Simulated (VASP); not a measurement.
Wanted: the native input for a VASP 6.6.1 run.

```
Task                   : single point
Functional             : revPBE
Dispersion             : D3(BJ)
Potentials or basis    : VASP PAW PBE potentials, release 64 (Br, Cs_sv)
Cutoff                 : 520 eV
k mesh                 : 1 × 1 × 1
Occupations            : gaussian, width 0.01 eV
Spin                   : no spin polarisation
Further INCAR settings : ALGO = Normal; EDIFF = 1e-06; NBANDS = 15
```

The structure of BrCs lies in POSCAR:

```
CsBr
1.0
    9.0000000000      0.0000000000      0.0000000000
    0.0000000000      9.0000000000      0.0000000000
    0.0000000000      0.0000000000     13.0000000000
Br Cs
1 1
Cartesian
    4.5129999600      4.5209999700      4.9978744400
    4.5129999600      4.5209999700      8.0701254400
```

The input as run:

INCAR

```
  PREC = Accurate
  ENCUT = 520
  EDIFF = 1E-6
  ISMEAR = 0
  SIGMA = 0.01
  LREAL = False
  LASPH = True
  NELM = 100
  ALGO = Normal
  ISIF = 2
  LWAVE = False
  LCHARG = True
  GGA = RE
  IVDW = 12
  LELF = True
  LVHAR = True
  LVACPOTAV = True
  NBANDS = 15
```

KPOINTS

```
regular mesh
0
Gamma
  1 1 1
```

Potentials or basis: VASP PAW PBE potentials, release 64 (Br, Cs_sv).

Run with:

```sh
$ cat potpaw_PBE.64/Br/POTCAR potpaw_PBE.64/Cs_sv/POTCAR > POTCAR
$ mpirun -np 1 vasp_gam > vasp.out
```

Results of the run:

```json
{
 "Largest force": "0.119 eV/Å",
 "Gap between the frontier levels": "2.70 eV",
 "Dispersion energy per atom": "-0.026 eV"
}
```

Caveat: the PAW data sets were made with another functional, which shifts forces and pressure a little; spin-orbit coupling is left out, which moves the levels of the heavy elements.

It took 72 s on 1 thread of Intel(R) Xeon(R) Platinum 8559C (Emerald Rapids), with other jobs on the host, peak memory 0.86 GiB.
